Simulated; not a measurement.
Method: DFT PBE, scalar-relativistic, plane waves, PAW, and for the lanthanide a 4f-in-core norm-conserving potential. All cells share a 770 eV cutoff and Γ-centred k meshes spaced at most about 0.3 Å⁻¹ (about 0.25 or finer for metals, 2π included). No spin polarisation.

Temperature and zero-point effects are left out.

Compare these two cells of ErTl2Cl2, each relaxed at this level.

A. Space group P1 (No. 1), triclinic, a = 3.563 Å, b = 3.568 Å, c = 13.958 Å, α = 88.0°, β = 88.9°, γ = 60.2°. Er is surrounded by 6 Cl at 2.69 Å; Tl on its first site has 9 Tl at 3.53–3.57 Å; Tl on its second site has 9 Tl at 3.53–3.57 Å; Cl on its first site is surrounded by 3 Er at 2.69 Å; Cl on its second site is surrounded by 3 Er at 2.69 Å.

B. Space group P-3m1 (No. 164), trigonal, a = 3.560 Å, c = 14.116 Å. Er has 6 Cl at 2.68 Å; around Tl lie 9 Tl at 3.56–3.60 Å; Cl is surrounded by 3 Er at 2.68 Å.

**Question.** Which would you expect to be lower, and how large is the difference?

**Answer.** They are level within the accuracy (2 meV/atom apart, with B the lower in these runs). A has space group P1 (No. 1), 30.8 Å³/atom and no gap on its mesh; B has space group P-3m1 (No. 164), 31.0 Å³/atom and no gap. Counting Cl atoms around Er and Tl (those within 1.25 times the shortest such distance or 1.15 times the sum of covalent radii, 1.27 where that leaves under three; the shortest distance is added where it exceeds 1.18 times the sum of covalent radii; a slash parts the counts of unlike sites), A has Er 6, Tl 3 from 4.2 Å/3 from 4.3 Å and B has Er 6, Tl 3 from 4.4 Å. Origin: A, invented, then shaken at random and relaxed again; B, invented.

The k mesh leaves some 4 meV/atom of noise in the energy of each metallic cell. Weakly bound directions are ill-defined at this level, which has no dispersion term (P1, P-3m1), and this can change margins and order among such cells. These runs have no spin–orbit coupling, which can matter for Tl. In P1, P-3m1 an odd number of valence electrons (the lanthanide is held trivalent, its 4f shell in the core) allows no gap without spin; another valence of the lanthanide, a larger cell or a magnetic state could open one. Cells relaxed within their symmetry can be saddle points.

The lanthanide is trivalent by construction, without f bands, f moments or other valences.
